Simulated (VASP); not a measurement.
# Settings for Ga: density of states

Ga, P2_1/m (no. 11), 2 atoms in the cell. LDA; PAW potentials Ga_d (LDA set). VASP 6.6.1.

Wanted: density of states by 0.5 eV bins within 20 %; centre of the states within 12 eV below the valence top within 0.1 eV; states at the Fermi level within 20 %.

What the run is for: density of states.

Caution: the series after EDIFF ran at its loose choice, so their scatter is partly unfinished convergence.

Centre of the states within 12 eV below the valence top: counted from the Fermi level.

POSCAR:
```
Ga
1.0
    2.7784220849      0.0000000000      0.0000000000
    0.0000000000      3.2816087900      0.0000000000
   -1.3434310986      0.0000000000      3.9902731763
Ga
2
Direct
    0.1345962700      0.7500000000      0.7701668300
    0.8654037300      0.2500000000      0.2298331700
```

The series start from Plane-wave cutoff (eV): 330; k-point mesh: 14 × 11 × 9; Energy points (NEDOS): 2001; Occupations for the DOS: ISMEAR=-5; Electronic threshold (eV): 1e-6; Precision mode (PREC): Accurate. Each series keeps the choices made before it, and each single choice may use up half of a tolerance. Times cover all steps of a run.

## Plane-wave cutoff (eV)

| Plane-wave cutoff (eV) | Density of states by 0.5 eV bins, largest deviation against the largest value | Centre of the states within 12 eV below the valence top (eV) | States at the Fermi level (states/eV/atom) | Time (s) |
|---|---|---|---|---|
| 230 | 0.15 % | -4.65 | 0.3309 | 30 |
| 280 | 0.019 % | -4.65 | 0.3303 | 31 |
| 330 | 0.019 % | -4.65 | 0.3303 | 46 |
| 370 | 0.019 % | -4.65 | 0.3303 | 55 |
| 460 (reference) | 0 % | -4.65 | 0.3303 | 56 |

Chosen: 230, the loosest value from which every tighter one stays within half of the tolerance.

## k-point mesh

| k-point mesh | Density of states by 0.5 eV bins, largest deviation against the largest value | Centre of the states within 12 eV below the valence top (eV) | States at the Fermi level (states/eV/atom) | Time (s) |
|---|---|---|---|---|
| 6 × 5 × 4 | 26 % | -4.49 | 0.3458 | 11 |
| 7 × 6 × 5 | 16 % | -4.57 | 0.3709 | 11 |
| 9 × 7 × 6 | 6.6 % | -4.62 | 0.3606 | 13 |
| 11 × 9 × 8 | 6.9 % | -4.63 | 0.3288 | 19 |
| 14 × 11 × 9 | 3.9 % | -4.65 | 0.3309 | 30 |
| 16 × 13 × 11 | 2.6 % | -4.66 | 0.3516 | 32 |
| 20 × 16 × 14 | 2 % | -4.66 | 0.3374 | 56 |
| 24 × 20 × 16 (reference) | 0 % | -4.66 | 0.3429 | 87 |

Chosen: 9 × 7 × 6.

## Energy points (NEDOS)

| Energy points (NEDOS) | Density of states by 0.5 eV bins, largest deviation against the largest value | Centre of the states within 12 eV below the valence top (eV) | States at the Fermi level (states/eV/atom) | Time (s) |
|---|---|---|---|---|
| 301 | 0.93 % | -4.65 | 0.3609 | 18 |
| 501 | 0.22 % | -4.63 | 0.3608 | 16 |
| 1001 | 0.24 % | -4.62 | 0.3604 | 14 |
| 2001 | 0.08 % | -4.62 | 0.3606 | 13 |
| 4001 (reference) | 0 % | -4.62 | 0.3607 | 16 |

Chosen: 301.

## Occupations for the DOS

| Occupations for the DOS | Density of states by 0.5 eV bins, largest deviation against the largest value | Centre of the states within 12 eV below the valence top (eV) | States at the Fermi level (states/eV/atom) | Time (s) |
|---|---|---|---|---|
| ISMEAR=-5 | 0 % | -4.65 | 0.3609 | 18 |
| ISMEAR=-4 | 0 % | -4.65 | 0.3609 | 12 |
| ISMEAR=0 SIGMA=0.05 | 22 % | -4.70 | 0.369 | 12 |
| ISMEAR=0 SIGMA=0.1 | 21 % | -4.68 | 0.3574 | 14 |
| ISMEAR=-15 SIGMA=0.025 | 0.02 % | -4.65 | 0.3609 | 15 |
| ISMEAR=1 SIGMA=0.1 | 22 % | -4.70 | 0.3565 | 13 |

Chosen: ISMEAR=-4, the fastest of those that stay within half of the tolerance.

## Electronic threshold (eV)

| Electronic threshold (eV) | Density of states by 0.5 eV bins, largest deviation against the largest value | Centre of the states within 12 eV below the valence top (eV) | States at the Fermi level (states/eV/atom) | Time (s) |
|---|---|---|---|---|
| 0.001 | 0.04 % | -4.65 | 0.3609 | 13 |
| 0.0001 | 0.04 % | -4.65 | 0.3609 | 12 |
| 1e-5 | 0.04 % | -4.65 | 0.3609 | 12 |
| 1e-6 (reference) | 0 % | -4.65 | 0.3609 | 12 |

Chosen: 0.001.

## Precision mode (PREC)

| Precision mode (PREC) | Density of states by 0.5 eV bins, largest deviation against the largest value | Centre of the states within 12 eV below the valence top (eV) | States at the Fermi level (states/eV/atom) | Time (s) |
|---|---|---|---|---|
| Normal | 0.02 % | -4.65 | 0.3609 | 9.8 |
| Accurate (reference) | 0 % | -4.65 | 0.3609 | 13 |

Chosen: Normal.

## All choices together

| Input | Density of states by 0.5 eV bins, largest deviation against the largest value | Centre of the states within 12 eV below the valence top (eV) | States at the Fermi level (states/eV/atom) | Time (s) |
|---|---|---|---|---|
| the program's defaults in the DOS step but for cutoff and precision (naive) | 59 % | -4.71 | 0.2153 | 19 |
| chosen settings | 6.5 % | -4.65 | 0.3609 | 9.8 |
| reference settings throughout | 0 % | -4.66 | 0.3418 | 152 |

The tolerance is met.

## The input

INCAR.step1:
```
SYSTEM = Ga
GGA      = CA             ! functional
ISMEAR   = 1              ! smearing method
SIGMA    = 0.1            ! smearing width, eV
LWAVE    = .False.        ! write WAVECAR
LCHARG   = .True.         ! write CHGCAR
NBANDS   = 29             ! bands
PREC     = Normal         ! precision mode
LASPH    = .True.         ! aspherical terms in the spheres
LREAL    = .False.        ! projectors in reciprocal space
ALGO     = Normal         ! electronic algorithm
EDIFF    = 0.001          ! SCF threshold, eV
NELM     = 120            ! most SCF steps
GGA_COMPAT= .False.      
ENCUT    = 230            ! plane-wave cutoff, eV
KPAR     = 8             
```

INCAR.step2, as INCAR.step1 but for:
```
- ISMEAR = 1
- SIGMA = 0.1
- LCHARG = .True.
+ ISMEAR = -4
+ LCHARG = .False.
+ NEDOS = 301
+ LORBIT = 11
+ EMIN = -11.3676
+ EMAX = 13.6324
+ ICHARG = 11
```

KPOINTS.step1:
```
k-points
0
Gamma
  11 9 8
```

KPOINTS.step2:
```
Automatic mesh
0
Gamma
  9 7 6
  0 0 0
```

Commands (each step's output is kept before the next begins):
```
cat potpaw_LDA.64/Ga_d/POTCAR > POTCAR
cp INCAR.step1 INCAR
cp KPOINTS.step1 KPOINTS
mpirun -np 8 vasp_std > vasp.out
cp INCAR.step2 INCAR
cp KPOINTS.step2 KPOINTS
mpirun -np 8 vasp_std > vasp.out
```

The chosen input took VASP 6.6.1 9.8 s on 8 cores (AMD EPYC 7R43 (Zen 3)), a shared host.

## An input that fails: tetrahedra on too few k points

VASP's message: IBZKPT: tetrahedron method fails for NKPT<4. NKPT = 1.

k mesh: 14 × 11 × 9 becomes 1 × 1 × 1.

Changes against the starting input:
```
(step 2)
- NELM = 120
- KPAR = 8
+ NELM = 61
```
